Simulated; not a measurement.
BaO in the CsCl-type structure, relaxed with r2SCAN. Space group Pm-3m (No. 221), cubic; conventional cell a = 3.319 Å, 18.28 Å³ an atom. Ba has 8 O at 2.87 Å; O has 8 Ba at 2.87 Å.

```cif
data_structure
_symmetry_space_group_name_H-M 'P 1'
_symmetry_Int_Tables_number 1
_cell_length_a 3.3189
_cell_length_b 3.3189
_cell_length_c 3.3189
_cell_angle_alpha 90.000
_cell_angle_beta 90.000
_cell_angle_gamma 90.000
_cell_volume 36.56
loop_
_atom_site_label
_atom_site_type_symbol
_atom_site_fract_x
_atom_site_fract_y
_atom_site_fract_z
_atom_site_occupancy
Ba1 Ba 0.00000 0.00000 0.00000 1
O1 O 0.50000 0.50000 0.50000 1
```

The questions ask for values computed with a PAW code on this geometry. The cell comes from a prototype generator: it can be a known phase or a hypothetical one. Spin polarisation is off.

Given (8×8×8 mesh): With PBE the gap is 1.86 eV and direct, at Γ.

Problem. What does PBE0 give for the gap (6×6×6 mesh)?

Solution. PBE0 gives a direct gap of 3.91 eV at Γ. The gap differs by +2.05 eV from PBE's.

Problem. What does r2SCAN0 give for the gap (6×6×6 mesh)?

Solution. r2SCAN0 gives a direct gap of 4.22 eV at Γ. The gap differs by +2.36 eV from PBE's.

Problem. Order these levels by the gap that they give, smallest first.
A. r2SCAN
B. r2SCAN0
C. PBE
D. HSE06
E. PBE0
F. DDH-PBE0
G. LDA
H. LC-ωPBE

Solution. G (1.78 eV), C (1.86 eV), A (2.27 eV), D (3.17 eV), F (3.41 eV), E (3.91 eV), B (4.22 eV), H (8.54 eV).

Problem. What does G0W0@PBE with 270 empty bands, a screening cutoff of 220 eV and a 4×4×4 mesh give?

Solution. 2.99 eV (PBE's gap over the path plus the quasiparticle shift read on the mesh). The quasiparticle gap on this mesh is 2.99 eV (direct at Γ), against 1.86 eV from PBE: +1.13 eV. Renormalisation factors Z lie between 0.72 and 0.82. G0W0 here is at a finite number of bands, screening cutoff and k mesh, not at the basis limit.

Problem. Roughly how does the cost of the LDA run (8×8×8) compare with r2SCAN's (8×8×8)?

Solution. About 0.5 times as much (4 core-seconds against 8 core-seconds, on a shared machine).

Problem. Relaxed again with PBEsol, is the cell stable at the zone centre, and where do its optical modes lie?

Solution. One optical level at Γ is imaginary (57i cm⁻¹, printed negative). By the program's warning the force constants, and with them frequencies and ε⁰, aren't converged on this mesh, so whether the cell is unstable needs a finer one.

Spin-orbit coupling is left out.

The meshes of the hybrids are coarse, so their gaps aren't converged to the digits shown.
